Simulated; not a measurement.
# KYSe₂ in the NaFeO2-type structure

Computed with an electronic-structure code (plane waves, PAW, 420 eV cutoff): PBE, scalar-relativistic, no spin polarisation, 7×7×4 k-mesh, Gaussian smearing of 0.05 eV; PAW files: the program's generated set soft_2.

```yaml
crystal:
  lattice:
    - [2.10664, 1.21627, 7.67534]
    - [-2.10664, 1.21627, 7.67534]
    - [0.00000, -4.86507, 15.35068]
  atoms:
    - { symbol: K, position: [0.50000, 0.50000, 0.25000] }
    - { symbol: Y, position: [0.00000, 0.00000, 0.00000] }
    - { symbol: Se, position: [0.26498, 0.26498, 0.13249] }
    - { symbol: Se, position: [0.73502, 0.73502, 0.36751] }
    - { symbol: K, position: [0.50000, 0.50000, 0.75000] }
    - { symbol: Y, position: [0.00000, 0.00000, 0.50000] }
    - { symbol: Se, position: [0.26498, 0.26498, 0.63249] }
    - { symbol: Se, position: [0.73502, 0.73502, 0.86751] }
```

The structure was built from a prototype; whether the compound forms in it isn't claimed.

The cell above (space group R-3m at a tolerance of 0.05 Å) comes from a relaxation within its symmetry on a finer mesh. All atoms were then moved at random (spread 0.15 Å) and the cell was relaxed without symmetry.

Question: Does the structure survive?

Answer: It returns: the energy ends within 0.1 meV/atom of the undisturbed cell and space group R-3m is found again (tolerance 0.05 Å). The test covers only distortions that fit this cell.

```
step (a selection, trial steps included)  E − E(end) (meV/atom)
                                       1                  132.0
                                       2                   38.9
                                       3                    4.3
                                       4                    0.1
                                       5                    0.0
                                       6                    0.0
```

Wall-clock times with 8 atoms in the input, where recorded: PBE single point, 24 s; PBE cell relaxation, 8.9 min. They ran on 2 threads of Arm Neoverse V2. Launch command: `dft run input.yaml --threads 2 --pin off --max-ram 2662MiB --backend cpu --events-out ev --progress --plain --runs-dir out`. Each time covers all that its run computed. The hosts were shared with other jobs. The program was a development build.
